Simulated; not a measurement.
Level of theory: DFT PBE, scalar-relativistic, plane waves, PAW. All cells share a 420 eV cutoff and Γ-centred k meshes spaced about 0.3 Å⁻¹ or finer (0.25 for metals, 2π included). No spin polarisation.

These are static total energies at zero pressure.

Compare these two cells of Si3Sn4, each relaxed at this level.

A.

```cif
data_structure
_symmetry_space_group_name_H-M 'R-3m:H'
_symmetry_Int_Tables_number 166
_cell_length_a 4.5530
_cell_length_b 4.5530
_cell_length_c 33.2883
_cell_angle_alpha 90.000
_cell_angle_beta 90.000
_cell_angle_gamma 120.000
_cell_volume 597.61
loop_
_atom_site_label
_atom_site_type_symbol
_atom_site_symmetry_multiplicity
_atom_site_Wyckoff_symbol
_atom_site_fract_x
_atom_site_fract_y
_atom_site_fract_z
_atom_site_occupancy
Si1 Si 6 c 0.00000 0.00000 0.78501 1
Si2 Si 3 a 0.00000 0.00000 0.00000 1
Sn1 Sn 6 c 0.00000 0.00000 0.70212 1
Sn2 Sn 6 c 0.33333 0.66667 0.79779 1
```

B.

```cif
data_structure
_symmetry_space_group_name_H-M 'Cmmm'
_symmetry_Int_Tables_number 65
_cell_length_a 7.8345
_cell_length_b 11.3335
_cell_length_c 3.9642
_cell_angle_alpha 90.000
_cell_angle_beta 90.000
_cell_angle_gamma 90.000
_cell_volume 351.99
loop_
_atom_site_label
_atom_site_type_symbol
_atom_site_symmetry_multiplicity
_atom_site_Wyckoff_symbol
_atom_site_fract_x
_atom_site_fract_y
_atom_site_fract_z
_atom_site_occupancy
Si1 Si 4 f 0.25000 0.75000 0.50000 1
Si2 Si 2 a 0.00000 0.00000 0.00000 1
Sn1 Sn 4 h 0.25169 0.00000 0.50000 1
Sn2 Sn 4 i 0.50000 0.74106 0.00000 1
```

Task: Which would you expect to be lower, and how large is the difference?

Result: B is lower, by 10 meV/atom. A has space group R-3m (No. 166), 28.5 Å³/atom and no gap on its mesh; B has space group Cmmm (No. 65), 25.1 Å³/atom and no gap. Counting Si atoms around Sn (those within 1.25 times the shortest such distance or 1.15 times the sum of covalent radii; a slash parts the counts of unlike sites), A has Sn 4 and B has Sn 4/5. The denser one is the lower, and pressure would at first widen the difference. Even the lower one lies +0.33 eV/atom against the reference forms of the elements (uncorrected), so neither is stable at this level. Both come from trial cells of a structure search, whose lowest cell (C2/m, 25.8 Å³/atom) lies 65 meV/atom below the lower of the two.

For metals, differences of a few meV/atom aren't resolved. With atoms moved at random, B came back. A had no clear such test and can be a saddle point. Some types were kept out of the candidates beforehand, so the set may lack a known form.

Run times: 3 of the runs behind this (PBE cell relaxation; inputs of 7 atoms) took 4.3 to 8.9 min of wall time each, on one thread of Intel Xeon at 2.7 GHz. Launch command: `dft run input.yaml --threads 1 --pin off --max-ram 2560MiB --backend cpu --events-out ev --progress --plain --runs-dir out`. The hosts were shared, so the times are rough. The program was a development build.
